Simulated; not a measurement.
input.yaml

```yaml
crystal:
  lattice:
    - [3.1896763061, 0.0, 0.0]
    - [-1.5948381531, 2.762340711, 0.0]
    - [0.0, 0.0, 10.6582539711]
  atoms:
    - { symbol: Hg, position: [0.0, 1.0, 1.0] }
    - { symbol: Hg, position: [0.0, 1.0, 0.5] }
    - { symbol: Hg, position: [0.3333333333, 0.6666666667, 0.25] }
    - { symbol: Hg, position: [0.6666666667, 0.3333333333, 0.75] }
hamiltonian:
  xc: pbesol
  pseudopotentials:
    kind: paw
    paw:
      Hg: "pseudopotentials/Hg.paw"
basis:
  ecutwfc: 420
  fft_grid_basis: typed
kpoints:
  mp_grid: { grid: [15, 15, 4], shift: [0, 0, 0] }
magnetization:
  spin_polarized: false
scf:
  occupations: { method: fermi_dirac, width: 0.1 }
output:
  write_density: true
  write_potential: true
  elf: true
  volumetric_format: npy
```

and its output:

```
Warning: the record states the generating functional pbe (its physics header spells it `PBE`), which answers neither for hamiltonian.xc's functional nor for the pbesol family's — results may be inconsistent (PPs are generated against a specific XC)
Engine: dft, x86_64-unknown-linux-gnu
Pseudopotentials: kind: paw
Pseudopotential: Hg, paw, valence charge 20, recommended cutoff 420 eV (normal) 
Functional definition: PBEsol
  exchange = pbesol_x
  correlation = pbesol_c
Crystal: 4 atoms, lattice volume = 93.910 Å³
Basis set: ecut = 420 eV, 1859 PW (Γ)
Bands: 48, of which v1, the nominal top of the filled ones, is band 40 counted from 1 (39 counted from 0)
Symmetry: 24 space group operations
Space group: P63/mmc (ITA 194), of the structure as read, at distance tolerance 4.5e-5 Å
k-points: 81 of 900
Non-local potential: Hg, projectors of the file, l = 0: 3, l = 1: 2, l = 2: 2, l = 3: 1
PAW form: soft (Blöchl's): semilocal exchange-correlation on the pseudo side does not see the compensation charge
PAW frozen core: Hg, regenerated for the run's functional, and the local potential with it (the file was generated under x = pbe(κ = 0.804, μ = 0.2195149727645171), c = pbe(β = 0.06672455060314922))
PAW one-centre angular grid: Hg, 590 points (default); XC on 64 Gauss nodes
Initial density: superposition of atomic densities (neutral atoms: chi_scale 0, normalization atom), corrected by the library's trained network
Initial wavefunctions: pseudopotential atomic-orbital guess
Functional: x = pbesol(κ = 0.804, μ = 0.12345679012345678), c = pbesol(β = 0.046)
SCF iter   1: F=—  HF=-54671.987510 eV  |F-HF|=—  |Δ(HF+E_count)|=         —  Δρ=3.56e-3  dr2=1.03e-2  ethr=1.77e-3  ⟨swp⟩=6.7  Hψ=13528  notcnv=0  defer=32
SCF iter   2: F=—  HF=-54671.986642 eV  |F-HF|=—  |Δ(HF+E_count)|=   8.68e-4  Δρ=1.55e-3  dr2=1.67e-3  ethr=1.29e-5  ⟨swp⟩=2.1  Hψ=6293  notcnv=0  defer=40
SCF iter   3: F=—  HF=-54671.986120 eV  |F-HF|=—  |Δ(HF+E_count)|=   5.23e-4  Δρ=4.26e-4  dr2=7.21e-5  ethr=2.09e-6  ⟨swp⟩=2.0  Hψ=5575  notcnv=0  defer=40
SCF iter   4: F=—  HF=-54671.986135 eV  |F-HF|=—  |Δ(HF+E_count)|=   1.57e-5  Δρ=5.63e-5  dr2=2.78e-6  ethr=9.01e-8  ⟨swp⟩=2.5  Hψ=6432  notcnv=0  defer=40
SCF iter   5: F=—  HF=-54671.986135 eV  |F-HF|=—  |Δ(HF+E_count)|=   1.81e-7  Δρ=2.09e-5  dr2=5.20e-7  ethr=3.48e-9  ⟨swp⟩=2.1  Hψ=5737  notcnv=0  defer=40
SCF iter   6: F=-54671.986135 eV  HF=-54671.986135 eV  |F-HF|=1.45e-8  |Δ(HF+E_count)|=   5.88e-8  Δρ=4.75e-6  dr2=3.30e-8  ethr=1.25e-10  ⟨swp⟩=7.2  Hψ=11807  notcnv=0
SCF 1 converged in 6 iterations: F = -54671.986135 eV  dr2 = 3.30e-8
SCF converged after 6 iterations
Free energy (F): -54671.986135 eV
Harris-Foulkes:  -54671.986135 eV  (|F-HF|=1.45e-8)
Internal energy: -54671.940773 eV  (E = F + TS)
E sigma→0 (E₀):  -54671.963454 eV
Entropy (-TS):   -0.045362 eV (-11.341 meV/atom)
Fermi energy:    14.608027 eV
--- Per-component energies (eV) ---
  E_band       = -1549.748463
  E_kinetic    = 2418.246168
  E_local      = -9948.032105  (includes V_loc(G=0)·N_el)
  E_nonlocal   = 304.791906
  E_hartree    = 4251.420706
  E_xc         = -876.589060
  E_vxc        = -1047.749816  (∫ρ·V_xc dr)
  E_paw        = -39204.348873  (= ΣΔE_a)
  E_vpaw       = -1779.835983  (= ΣTr[D̂ρ^β])
  E_aug_tail   = 0.003618  (compensation charges beyond the density's cutoff)
  E_ewald      = -11618.747738
  E_core_change = 1.314605  (= ΣΔE_core)
  E_smearing   = -0.045362  (= −TS)
  E_closure    = -0.000000  (closes the sum)
  Σ components = -54671.986135   (vs F -54671.986135, Δ=0.00e0)
--- Band table (eV; the first three rows and the last of 81) ---
  k-point 0: bands = ["-100.0381", "-100.0381", "-100.0230", "-100.0230", "-48.4362", "-48.4246", "-48.4119", "-48.4104", "-48.4104", "-48.4100", "-48.4100", "-48.4003", "-48.3939", "-48.3939", "-48.3935", "-48.3935", "5.6271", "6.6628", "6.6768", "6.7061", "7.7000", "7.7709", "7.7709", "7.7902", "7.7902", "7.8834", "7.8834", "7.9219", "7.9219", "8.1205", "8.1311", "8.3289", "8.3289", "8.5418", "8.5418", "8.6615", "8.6615", "8.9141", "8.9141", "12.9252", "12.9653", "20.8897", "20.8957", "27.2452", "27.4079", "27.4270", "27.4270", "28.0323"]
  k-point 1: bands = ["-100.0381", "-100.0381", "-100.0230", "-100.0230", "-48.4350", "-48.4272", "-48.4104", "-48.4104", "-48.4101", "-48.4101", "-48.4092", "-48.4015", "-48.3938", "-48.3938", "-48.3936", "-48.3936", "5.7227", "6.3718", "6.7189", "6.7614", "7.6922", "7.7657", "7.7833", "7.7833", "7.8045", "7.8045", "7.8664", "7.8664", "7.9018", "7.9018", "8.3549", "8.3549", "8.4911", "8.4911", "8.7229", "8.7229", "8.8877", "8.8877", "8.9077", "11.3772", "14.7015", "18.7008", "23.1501", "27.1200", "27.3083", "27.5224", "27.5224", "27.5559"]
  k-point 2: bands = ["-100.0381", "-100.0381", "-100.0230", "-100.0230", "-48.4317", "-48.4317", "-48.4102", "-48.4102", "-48.4102", "-48.4102", "-48.4048", "-48.4048", "-48.3937", "-48.3937", "-48.3937", "-48.3937", "5.9943", "5.9943", "6.7485", "6.7485", "7.6874", "7.6874", "7.8125", "7.8125", "7.8125", "7.8125", "7.8606", "7.8606", "7.8606", "7.8606", "8.4168", "8.4168", "8.4168", "8.4168", "8.8164", "8.8164", "8.8164", "8.8164", "10.0192", "10.0192", "16.6270", "16.6270", "25.3527", "25.3527", "27.4456", "27.4456", "27.7882", "27.7882"]
  k-point 80: bands = ["-100.0371", "-100.0371", "-100.0220", "-100.0220", "-48.4338", "-48.4338", "-48.4328", "-48.4328", "-48.4250", "-48.4250", "-48.4160", "-48.4160", "-48.4113", "-48.4113", "-48.4068", "-48.4068", "7.2232", "7.2232", "7.4040", "7.4040", "7.6572", "7.6572", "7.7640", "7.7640", "7.9598", "7.9598", "7.9676", "7.9676", "8.2925", "8.2925", "8.4586", "8.4586", "8.8394", "8.8394", "8.9097", "8.9097", "13.9275", "13.9275", "13.9876", "13.9876", "15.9082", "15.9082", "17.6748", "17.6748", "18.5231", "18.5231", "18.6207", "18.6207"]
```

Run time: the run behind this (4 atoms in its input) took 6.9 s of wall time on 2 threads of Intel Xeon Platinum 8259CL (Skylake/Cascade Lake). The host was shared, so the time is rough. The program was a development build.
